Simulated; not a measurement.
Bi: pressure and energy above lowest point against volume per atom

Equation of state of a cubic crystal from periodic Kohn-Sham density functional theory without spin; pressure of the converged LAPW basis. The results are calculated, by a development build.

Cell of the first row (space group Fd-3m, No. 227):
```
cell vectors (Å)
   0.0000     3.5479     3.5479
   3.5479     0.0000     3.5479
   3.5479     3.5479     0.0000
atoms (fractions of the cell vectors)
Bi  0.00000  0.00000  0.00000
Bi  0.25000  0.25000  0.25000
```

Settings of every row: formula Bi; structure type diamond; functional r2SCAN; spin treatment none; k mesh 8x8x8; occupation method fermi-dirac; occupation width 0.1 eV; datasets all-electron LAPW; dirac inner shells no; nucleus point.

Limits: a cubic model structure, not a phase known at ambient conditions; no spin-orbit coupling with 6p elements.

```csv
row,volume per atom (Å³),pressure (GPa),energy above lowest point (meV/atom)
1,44.661,2.17,17.63
2,46.117,0.942,3.69
3,47.574,-0.101,0
4,49.03,?,?
5,50.486,-1.736,17.51
```

Question: what pressure and energy above lowest point should row 4 give?

Worked fit of pressure. Take u = (V_r/V)^(2/3) − 1 with V_r = 46.846 Å³ an atom, which is twice the finite (Eulerian) strain; such expansions in the strain, on which the Birch-Murnaghan equation of state is built, carry the rest volume and the bulk modulus. The shown rows have u = 0.03236, 0.01051, -0.01023, -0.04866. Least squares give pressure = 0.3992 + 50.38 × u + 133.65 × u² GPa; a straight line predicts inner rows, each left out in turn, worse (root mean square 0.14 against 0.003 GPa). The rows lie off it by 0.001, -0.001, 0.001, 0.000. The pressure vanishes at u = -0.0081, or V = 47.42 Å³ an atom, and there the bulk modulus at fixed shape and fractions is B = −V dP/dV = (2/3)(1 + u) dP/du = 31.9 GPa. The withheld row has u = -0.02992, so the fit gives 0.3992 + 50.38 × (-0.02992) + 133.65 × (-0.02992)² = -0.989 GPa.

The calculation gave -0.985 GPa. The fit lies 0.004 GPa (0.1 % of the column's range) below it; its largest miss of a shown row is 0.001 GPa.

Worked fit of energy above lowest point. Take u = (V_r/V)^(2/3) − 1 with V_r = 46.846 Å³ an atom, which is twice the finite (Eulerian) strain; such expansions in the strain, on which the Birch-Murnaghan equation of state is built, carry the rest volume and the bulk modulus. The shown rows have u = 0.03236, 0.01051, -0.01023, -0.04866. Least squares give energy above lowest point = 0.667 + 176.44 × u + 10740.5 × u² meV/atom; a straight line predicts inner rows, each left out in turn, worse (root mean square 11 against 0.036 meV/atom). The rows lie off it by 0.01, -0.02, 0.01, 0.00. Its lowest point lies at u = -0.0082, or V = 47.43 Å³ an atom, and the curvature there gives the bulk modulus at fixed shape and fractions, B = (4/9)(1 + u)² E″(u)/V = 31.7 GPa. The withheld row has u = -0.02992, so the fit gives 0.667 + 176.44 × (-0.02992) + 10740.5 × (-0.02992)² = 5.00 meV/atom.

The calculation gave 5.05 meV/atom. The fit lies 0.05 meV/atom (0.28 % of the column's range) below it; its largest miss of a shown row is 0.02 meV/atom.
